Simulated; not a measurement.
**Structure search for LiHf₄Br₂**

Method: DFT PBE, scalar-relativistic, plane waves, PAW. Settings: cutoff 420 eV, Γ-centred meshes spaced at most about 0.3 Å⁻¹, and about 0.25 Å⁻¹ or finer for metals (2π included), Gaussian smearing. No spin polarisation.

Formation energies are uncorrected and refer to the elements' standard structures at the same level. The references include crystalline Br.

All energies are static (0 K, no zero-point motion). Larger cells and other orderings weren't all tried, so the list isn't exhaustive. Spin–orbit coupling, which can matter for Hf, is left out. In P2/m, P-4m2, P3m1 an odd number of electrons in the primitive cell allows no gap without spin; a larger cell or a magnetic state could open one. A magnetic state wasn't ruled out in cells without spin, among them P2/m, P-4m2, P3m1. The reference form of Br is held partly by dispersion forces, which this level lacks.

Invented guesses were relaxed alike, and ends that match in structure were merged. ΔE counts from the first row. Coordination counts Hf or Li atoms around Br (for each partner element, those within 1.25 times its shortest distance or 1.15 times the sum of covalent radii, where it is the nearest in units of that sum or under 1.3; a plus sign parts groups by distance over the sum of covalent radii).

```tsv
#	reached from	type and space group	atoms	Å³/atom	coordination	ΔE (meV/atom)	gap on mesh (eV)
1	Mn2SnS4 type (P2/m)	P2/m (No. 10)	7	25.9	Br 4	0	0.00
2	Nd2CoSb4 type (P-4m2)	P-4m2 (No. 115)	7	26.5	Br 2+4	98	0.00
3	NaNb2Se4 type (P3m1)	P3m1 (No. 156)	7	21.9	Br 6	203	0.00
```

The lowest: Space group P2/m (No. 10), monoclinic, a = 7.841 Å, b = 3.276 Å, c = 8.032 Å, β = 118.7°. Li is surrounded by 6 Hf at 3.10–3.24 Å and 2 Li at 3.28 Å; Hf on its first site is surrounded by 2 Br at 2.92 Å, 4 Hf at 2.95–2.97 Å, 1 Li at 3.10 Å, 3 Hf at 3.28–3.32 Å and 1 Br at 3.83 Å; Hf on its second site has 2 Br at 2.92 Å, 4 Hf at 2.95–2.97 Å, 2 Li at 3.24 Å, 2 Hf at 3.28 Å and 1 Hf at 3.64 Å; Br on its first site is surrounded by 4 Hf at 2.92 Å, 2 Br at 3.28 Å and 2 Hf at 3.83 Å; Br on its second site has 4 Hf at 2.92 Å and 2 Br at 3.28 Å. Its energy over the elements is −0.10 eV/atom. It lies below the elements, which doesn't yet make it stable against other compounds or structures. An observed structure of this formula, if there is one, may be missing.

```cif
data_structure
_symmetry_space_group_name_H-M 'P2/m'
_symmetry_Int_Tables_number 10
_cell_length_a 7.8413
_cell_length_b 3.2762
_cell_length_c 8.0318
_cell_angle_alpha 90.000
_cell_angle_beta 118.691
_cell_angle_gamma 90.000
_cell_volume 181.00
loop_
_atom_site_label
_atom_site_type_symbol
_atom_site_symmetry_multiplicity
_atom_site_Wyckoff_symbol
_atom_site_fract_x
_atom_site_fract_y
_atom_site_fract_z
_atom_site_occupancy
Li1 Li 1 a 0.00000 0.00000 0.00000 1
Hf1 Hf 2 m 0.44866 0.00000 0.17758 1
Hf2 Hf 2 n 0.24060 0.50000 0.83232 1
Br1 Br 1 c 0.00000 0.00000 0.50000 1
Br2 Br 1 h 0.50000 0.50000 0.50000 1
```

The second: Space group P-4m2 (No. 115), tetragonal, a = 3.957 Å, c = 11.865 Å. Li is surrounded by 4 Br at 2.57 Å; Hf on a site of symmetry 2mm is surrounded by 4 Hf at 3.00 Å; Hf on a site of symmetry -4m2 is surrounded by 4 Hf at 2.80 Å and 4 Hf at 3.00 Å; Br is surrounded by 2 Li at 2.57 Å and 4 Hf at 3.46 Å; 1 more site not described. Counting Hf or Li atoms around Br, the first has Br 4 and the second has Br 2+4. Cells relaxed within their symmetry can be saddle points. Some structure types and database cells were kept out of the candidates from the start, so a known form may be missing.
